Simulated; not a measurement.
# Ge: settings compared

The input file (plane waves):

```yaml
crystal:
  lattice:
    - [0.0, 0.0, 2.844552]
    - [2.605438, -2.605429, 1.422276]
    - [2.605438, 2.605429, -1.422276]
  atoms:
    - { symbol: Ge, position: [0.0, 0.0, 0.0] }
    - { symbol: Ge, position: [0.75, 0.5, 0.5] }
  symmetry: { tolerance: 0.0003 }
kpoints:
  mp_grid: { grid: [7, 7, 7], shift: [0, 0, 0] }
magnetization:
  spin_polarized: false
scf:
  occupations: { method: gaussian, width: 0.2674 }
hamiltonian:
  pseudopotentials: { kind: paw }
  xc: r2scan
basis:
  ecutwfc: 500
output:
  forces: true
  stress: true
  eigenvalues: true
```

Run with:

```bash
dft run input.yaml --threads 1 --pin off --max-ram 2560MiB --backend cpu --events-out ev --progress --plain --runs-dir out
```

Origin of the cell: a known structure type with other elements, at an estimated volume, so it need not be a known compound.

Output of this run (shortened):

```
SCF iter   1: F=—  HF=-8605.104864 eV  Δρ=7.08e-3  dr2=5.86e-3  dr2_τ=1.36e-3
SCF iter   2: F=—  HF=-8605.125532 eV  Δρ=2.56e-3  dr2=1.03e-3  dr2_τ=2.20e-5
SCF iter   3: F=—  HF=-8605.126068 eV  Δρ=1.67e-3  dr2=5.15e-4  dr2_τ=7.20e-6
SCF iter   4: F=—  HF=-8605.126350 eV  Δρ=5.30e-4  dr2=7.02e-5  dr2_τ=8.63e-7
SCF iter   5: F=—  HF=-8605.126387 eV  Δρ=9.64e-5  dr2=3.04e-6  dr2_τ=1.76e-8
SCF iter   6: F=-8605.126389 eV  HF=-8605.126389 eV  Δρ=8.38e-6  dr2=3.42e-8  dr2_τ=2.11e-10
SCF 1 converged in 6 iterations: F = -8605.126389 eV  dr2 = 3.42e-8
SCF converged after 6 iterations
Free energy (F): -8605.126389 eV
Harris-Foulkes:  -8605.126389 eV  (|F-HF|=2.51e-9)
Internal energy: -8605.100582 eV  (E = F + TS)
E sigma→0 (E₀):  -8605.113485 eV
Entropy (-TS):   -0.025807 eV (-12.904 meV/atom)
Fermi energy:    10.368317 eV
--- Per-component energies (eV) ---
  E_band       = -256.882195
  E_kinetic    = 219.930287
  E_local      = -4358.051942  (includes V_loc(G=0)·N_el)
  E_nonlocal   = 835.407590
  E_hartree    = 1907.986744
  E_xc         = -137.696237
  E_vxc        = -135.332700  (∫ρ·V_xc dr)
  E_paw        = -4063.616138  (= ΣΔE_a)
  E_vpaw       = -642.548845  (= ΣTr[D̂ρ^β])
  E_aug_tail   = 0.000034  (compensation charges beyond the density's cutoff)
  E_vtau       = 7.750255  (kinetic-family band-sum trace: ∫τ·v_τ [+ j·A + Jᵃ·Aᵃ] dr)
  E_ewald      = -3006.889388
  E_core_change = -2.171532  (= ΣΔE_core)
  E_smearing   = -0.025807  (= −TS)
  Σ components = -8605.126389   (vs F -8605.126389, Δ=0.00e0)
--- Forces (eV/Å), atoms counted from 1 ---
  atom   1  Ge     0.000000    -0.000000     0.000000
  atom   2  Ge     0.000000    -0.000000     0.000000
  max |Σ_I F_I| component: 5.42e-18 eV/Å
--- Stress (GPa, compression-positive) ---
       -3.645959       0.000000       0.000000
        0.000000      -3.645959       0.000000
        0.000000       0.000000      -0.939514
  P = ⅓ Tr σ = -2.7438 GPa (-27.438 kbar)
```

The same input was run again with these changes:

1. `scf.occupations.width` 0.2674 → default; `scf.occupations.method` gaussian → tetrahedron; `basis.xc_grid` default → 1
2. `hamiltonian.pseudopotentials` { kind: paw } → { kind: nc, accuracy: standard }; `magnetization` { spin_polarized: false } → { noncollinear: true, spin_orbit: true }; typed moments: none
3. `kpoints.mp_grid.grid` [7, 7, 7] → [9, 9, 9]; `scf.occupations.method` gaussian → methfessel_paxton; `scf.occupations.width` 0.2674 → 0.15
4. `scf.lower_state_search` default → light

```tsv
run	end	SCF iterations	P (GPa)	max force component (eV/Å)	moment (μB)	ΔE(σ→0) (meV/atom)
base	converged	6	-2.74	0.000	–	0
1	converged	6	-2.67	0.000	–	9.12
2	input refused	0	–	–	–	–
3	converged	6	-2.42	0.000	–	24.87
4	converged	6	-2.74	0.000	–	0.00
```

Energies are compared only where functional, datasets, charge and starting cell are the same.

Caveats of the base run: the k mesh is coarse if the cell is a metal; wide smearing.

Run 1: forces and stress under tetrahedra may miss the slope of the energy.

The base run ran for 3.1 s on 1 thread of Arm Neoverse V2 (shared host), peak memory 0.39 GiB, from the program's own first density.
